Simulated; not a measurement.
Computed with DFT PBE, scalar-relativistic, plane waves, PAW. All cells share a 420 eV cutoff and Γ-centred k meshes spaced about 0.3 Å⁻¹ or finer (0.25 for metals, 2π included). No spin polarisation.

Temperature and zero-point effects are left out.

Two relaxed structures of WBr4F2:

1.

```xyz
7
Lattice="-3.8739 3.8739 4.2344 3.8739 -3.8739 4.2344 3.8739 3.8739 -4.2344" Properties=species:S:1:pos:R:3 pbc="T T T"
W     0.0000    0.0000    0.0000
Br    2.1313   -2.1313    4.2344
Br   -2.1313    2.1313    4.2344
Br    2.1313    2.1313    4.2345
Br    1.7425    1.7425    0.0000
F     0.0000    0.0000    6.5976
F     0.0000    0.0000    1.8713
```

2.

```xyz
7
Lattice="6.7630 0.0000 0.0000 -2.9408 6.1873 0.0000 -2.9514 -2.3789 5.7421" Properties=species:S:1:pos:R:3 pbc="T T T"
W     0.0000    0.0000    0.0000
Br   -2.4671    4.4285    1.6629
Br   -0.8735    2.3857    4.7342
Br    3.3380   -0.6201    4.0792
Br    1.7443    1.4227    1.0079
F    -4.6212    3.0636    4.5919
F     5.4921    0.7447    1.1502
```

Question: Which would you expect to be lower, and how large is the difference?

Answer: They are level within the accuracy (2 meV/atom apart, with cell 2 the lower in these runs). Cell 1 has space group I4/mmm (No. 139), 36.3 Å³/atom and a gap of 0.87 eV on its mesh; cell 2 has space group P-1 (No. 2), 34.3 Å³/atom and a gap of 1.00 eV. In cell 1, W is surrounded by 2 F at 1.87 Å and 4 Br at 2.46 Å; Br is surrounded by 1 W at 2.46 Å; F has 1 W at 1.87 Å. In cell 2, W has 2 F at 1.87 Å and 4 Br at 2.47 Å; Br on its first site has 1 W at 2.47 Å; F has 1 W at 1.87 Å; 1 more site not described. Both come from trial cells of a structure search.

No dispersion correction is applied, so the spacing and binding between layers, chains or molecules are poorly described (I4/mmm, P-1), and this can change margins and order among such cells. Spin–orbit coupling, which can matter for W, is left out. Kohn–Sham gaps at this level usually fall short of measured ones. With atoms moved at random, cell 1 and cell 2 came back.

Of two of the runs behind this (PBE cell relaxation; inputs of 7 atoms), the shorter took 64 s of wall time and the longer 11 min, on 1 to 4 threads of Intel Xeon at 2.5 GHz (Skylake/Cascade Lake). Launch command of the longer: `dft run input.yaml --threads 4 --pin off --max-ram 10240MiB --backend cpu --events-out ev --progress --plain --runs-dir out`. The hosts were shared, so the times are rough. The program was a development build.
